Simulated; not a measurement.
Theory: DFT PBE, scalar-relativistic, plane waves, PAW. All cells share a 420 eV cutoff and Γ-centred k meshes spaced at most about 0.3 Å⁻¹ (2π included). No spin polarisation.

These are static total energies at zero pressure.

Problem. Order these relaxed structures of Na3LaO3 by energy, lowest first, with the energy over the lowest of them.
A.

```
CELL_PARAMETERS angstrom
4.89718 0.00000 0.00000
0.00000 4.89718 0.00000
0.00000 0.00000 4.89718
ATOMIC_POSITIONS crystal
Na 0.00000 0.50000 0.00000
Na 0.00000 0.00000 0.50000
Na 0.50000 0.00000 0.00000
La 0.50000 0.50000 0.50000
O 0.50000 0.00000 0.50000
O 0.50000 0.50000 0.00000
O 0.00000 0.50000 0.50000
```

B.

```
CELL_PARAMETERS angstrom
4.17562 0.00000 0.00000
-0.62993 5.60203 0.00000
-1.73073 -2.55960 5.61916
ATOMIC_POSITIONS crystal
Na 0.89457 0.47616 0.16694
Na 0.19291 0.24180 0.82994
Na 0.66863 0.01999 0.22978
La 0.57570 0.64356 0.60616
O 0.02523 0.42246 0.54745
O 0.45227 0.64368 0.24367
O 0.68488 0.05815 0.87605
```

C.

```
CELL_PARAMETERS angstrom
-2.20306 2.45310 5.65223
2.20306 -2.45310 5.65223
2.20306 2.45310 -5.65223
ATOMIC_POSITIONS crystal
Na 0.31989 0.81989 0.50000
Na 0.87617 0.37617 0.50000
Na 0.03012 0.03012 0.00000
La 0.60975 0.60975 0.00000
O 0.09266 0.59266 0.50000
O 0.52682 0.02682 0.50000
O 0.81116 0.81116 0.00000
```

Solution. A (0 meV/atom), C (36 meV/atom), B (88 meV/atom). Forms: A Pm-3m; C Imm2; B P1. Counting O atoms around La and Na (those within 1.25 times the shortest such distance or 1.15 times the sum of covalent radii; a plus sign parts nearer from farther groups; a slash parts the counts of unlike sites): A has Na 4, La 6; C has Na 3/4/5, La 5; B has Na 3/3+1/4, La 4. Origin: A and B, invented; C, invented, then shaken at random and relaxed again.

Cells relaxed within their symmetry can be saddle points. Some candidate types were left out of the draw beforehand, so a known form may be missing.
